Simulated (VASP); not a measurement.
Wanted: the native input for a VASP 6.6.1 run.

| Property | Result |
| --- | --- |
| Task | single point |
| Functional | RPBE |
| Potentials or basis | VASP PAW PBE potentials, release 64 (F) |
| Cutoff | 400 eV |
| k mesh | 1 × 1 × 1 |
| Occupations | gaussian, width 0.01 eV |
| Spin | no spin polarisation |
| Further INCAR settings | ALGO = Fast; EDIFF = 1e-06; ISYM = 0 |

The structure of F2 lies in POSCAR:

```
F                                       
1.0
   11.8512268750      0.0000000000      0.0000000000
    0.0000000000     12.3512268750      0.0000000000
    0.0000000000      0.0000000000     12.8512268750
  F             
     2
Selective dynamics
Direct
     0.5128225170999983    0.5587482883000021    0.4912183261999985   F   F   F
     0.4868077895620131    0.4477978054382863    0.5090279726079222   T   T   T
```

One way to write it, as run:

INCAR

```
SYSTEM = F
  PREC = Accurate
  ENCUT = 400
  EDIFF = 1E-6
  ISMEAR = 0
  SIGMA = 0.01
  LREAL = .False.
  LASPH = .True.
  NELM = 100
  ALGO = Fast
  ISIF = 2
  LWAVE = .False.
  LCHARG = .False.
  GGA = RP
  ISYM = 0
```

KPOINTS

```
regular mesh
0
Gamma
  1 1 1
  0 0 0
```

Potentials or basis: VASP PAW PBE potentials, release 64 (F).

Run with:

```console
$ cat potpaw_PBE.64/F/POTCAR > POTCAR
$ mpirun -np 4 vasp_gam > vasp.out
```

Results of the run:

```json
{
 "Largest force": "0.324 eV/Å",
 "Gap between the frontier levels": "3.51 eV"
}
```

Caveat: the PAW data sets were made with another functional, which shifts forces and pressure a little.

Run time: 21 s on 4 MPI ranks on Intel(R) Xeon(R) 6975P-C (Granite Rapids), with other jobs on the host, peak memory 0.36 GiB a rank.
